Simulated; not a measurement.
Geometry optimisation: input, command and trajectory.

```yaml
crystal:
  lattice:
    - [4.185516498, 0.0, 0.0]
    - [-2.0927582489, 3.6247636152, 0.0]
    - [0.0, 0.0, 6.702960333]
  atoms:
    - { symbol: Ca, position: [0.3333333333, 0.6666666667, 0.0] }
    - { symbol: Ca, position: [0.6666666667, 0.3333333333, 0.5] }
    - { symbol: Si, position: [0.3333333333, 0.6666666667, 0.3821] }
    - { symbol: Si, position: [0.6666666667, 0.3333333333, 0.8821] }
basis:
  ecutwfc: 420
kpoints:
  mp_grid: { grid: [6, 6, 4] }
hamiltonian:
  xc: pbe
scf:
  occupations: { method: gaussian, width: 0.1 }
  lower_state_search: "off"
output:
  forces: true
  stress: true
  eigenvalues: true
relax:
  adjacent_minimum: "off"
  f_tol: 0.04
  max_steps: 70
  cell: { stress_tol: 0.4 }
```

```bash
dft run input.yaml --threads 1 --pin off --max-ram 2560MiB --backend cpu --events-out ev --progress --plain --runs-dir out
```

Level of theory: DFT PBE, scalar-relativistic, plane waves, PAW.

Of 11 frames 9 are shown, positions in Å and forces in eV/Å; the SCF threshold varies from step to step. Steps run on the plane waves of an earlier cell, with a Pulay correction in the pressure. The basis is chosen afresh for the last frame, the zero of the energies, and at times for earlier ones too; energy and pressure step there, also at an unchanged geometry. Here that happened at step 9 (-14 meV/atom, 0.5 GPa); the frames before carry an error of that size.

```xyz
4
Lattice="4.1855 0.0000 0.0000 -2.0928 3.6248 0.0000 0.0000 0.0000 6.7030" Properties=species:S:1:pos:R:3:forces:R:3 pbc="T T T" step=1 free_energy_over_end_meV_per_atom=901.09 pressure_GPa=18.16
Ca    0.0000    2.4165    0.0000    0.0000    0.0000   -0.1688
Ca    2.0928    1.2083    3.3515    0.0000    0.0000   -0.1688
Si    0.0000    2.4165    2.5612    0.0000    0.0000    0.1688
Si    2.0928    1.2083    5.9127    0.0000    0.0000    0.1688
4
Lattice="4.3901 0.0000 0.0000 -2.1951 3.8019 0.0000 0.0000 0.0000 6.9701" Properties=species:S:1:pos:R:3:forces:R:3 pbc="T T T" step=2 free_energy_over_end_meV_per_atom=584.42 pressure_GPa=9.84
Ca    0.0000    2.5346   -0.0128    0.0000    0.0000   -0.1115
Ca    2.1951    1.2673    3.4722    0.0000    0.0000   -0.1115
Si    0.0000    2.5346    2.6761    0.0000    0.0000    0.1118
Si    2.1951    1.2673    6.1611    0.0000    0.0000    0.1118
4
Lattice="4.5940 0.0000 0.0000 -2.2970 3.9785 0.0000 0.0000 0.0000 7.1159" Properties=species:S:1:pos:R:3:forces:R:3 pbc="T T T" step=3 free_energy_over_end_meV_per_atom=416.16 pressure_GPa=4.84
Ca    0.0000    2.6524   -0.0386    0.0000    0.0000   -0.1975
Ca    2.2970    1.3262    3.5193    0.0000    0.0000   -0.1975
Si    0.0000    2.6524    2.7576    0.0000    0.0000    0.1976
Si    2.2970    1.3262    6.3155    0.0000    0.0000    0.1976
4
Lattice="4.7979 0.0000 0.0000 -2.3990 4.1551 0.0000 0.0000 0.0000 7.0671" Properties=species:S:1:pos:R:3:forces:R:3 pbc="T T T" step=4 free_energy_over_end_meV_per_atom=311.44 pressure_GPa=1.80
Ca    0.0000    2.7701   -0.1035    0.0000    0.0000   -0.3139
Ca    2.3990    1.3850    3.4300    0.0000    0.0000   -0.3139
Si    0.0000    2.7701    2.8039    0.0000    0.0000    0.3139
Si    2.3990    1.3850    6.3374    0.0000    0.0000    0.3139
4
Lattice="5.0066 0.0000 0.0000 -2.5033 4.3359 0.0000 0.0000 0.0000 6.7990" Properties=species:S:1:pos:R:3:forces:R:3 pbc="T T T" step=5 free_energy_over_end_meV_per_atom=192.33 pressure_GPa=-0.52
Ca    0.0000    2.8906   -0.2072    0.0000    0.0000   -0.3786
Ca    2.5033    1.4453    3.1923    0.0000    0.0000   -0.3786
Si    0.0000    2.8906    2.8051    0.0000    0.0000    0.3787
Si    2.5033    1.4453    6.2046    0.0000    0.0000    0.3787
4
Lattice="5.1920 0.0000 0.0000 -2.5960 4.4964 0.0000 0.0000 0.0000 6.1469" Properties=species:S:1:pos:R:3:forces:R:3 pbc="T T T" step=7 free_energy_over_end_meV_per_atom=28.97 pressure_GPa=-1.30
Ca    0.0000    2.9976   -0.3498    0.0000    0.0000   -0.0750
Ca    2.5960    1.4988    2.7237    0.0000    0.0000   -0.0750
Si    0.0000    2.9976    2.6985    0.0000    0.0000    0.0750
Si    2.5960    1.4988    5.7720    0.0000    0.0000    0.0750
4
Lattice="5.1635 0.0000 0.0000 -2.5817 4.4717 0.0000 0.0000 0.0000 5.9397" Properties=species:S:1:pos:R:3:forces:R:3 pbc="T T T" step=8 free_energy_over_end_meV_per_atom=15.93 pressure_GPa=0.06
Ca    0.0000    2.9811   -0.3500    0.0000    0.0000   -0.0015
Ca    2.5817    1.4906    2.6199    0.0000    0.0000   -0.0015
Si    0.0000    2.9811    2.6195    0.0000    0.0000    0.0015
Si    2.5817    1.4906    5.5894    0.0000    0.0000    0.0015
4
Lattice="5.1635 0.0000 0.0000 -2.5817 4.4717 0.0000 0.0000 0.0000 5.9397" Properties=species:S:1:pos:R:3:forces:R:3 pbc="T T T" step=9 free_energy_over_end_meV_per_atom=2.07 pressure_GPa=0.55
Ca    0.0000    2.9811   -0.3500    0.0000    0.0000   -0.0015
Ca    2.5817    1.4906    2.6199    0.0000    0.0000   -0.0015
Si    0.0000    2.9811    2.6195    0.0000    0.0000    0.0014
Si    2.5817    1.4906    5.5894    0.0000    0.0000    0.0014
4
Lattice="5.2232 0.0000 0.0000 -2.6116 4.5234 0.0000 0.0000 0.0000 5.9289" Properties=species:S:1:pos:R:3:forces:R:3 pbc="T T T" step=11 free_energy_over_end_meV_per_atom=0.00 pressure_GPa=0.02
Ca    0.0000    3.0156   -0.3498    0.0000    0.0000    0.0021
Ca    2.6116    1.5078    2.6147    0.0000    0.0000    0.0021
Si    0.0000    3.0156    2.6152    0.0000    0.0000   -0.0021
Si    2.6116    1.5078    5.5796    0.0000    0.0000   -0.0021
```

The start puts this composition into another compound's structure type, which needn't suit it. The cell swells from 25.4 to 35.0 Å³ an atom, so the end can be far from any stable crystal. At the end the space group is P6_3/mmc (tolerance 0.05 Å).

Time: 76 s on 1 thread of Intel(R) Xeon(R) Platinum 8259CL CPU @ 2.50GHz (Skylake/Cascade Lake), with other jobs on the host, peak memory 0.41 GiB.

The k mesh is coarse.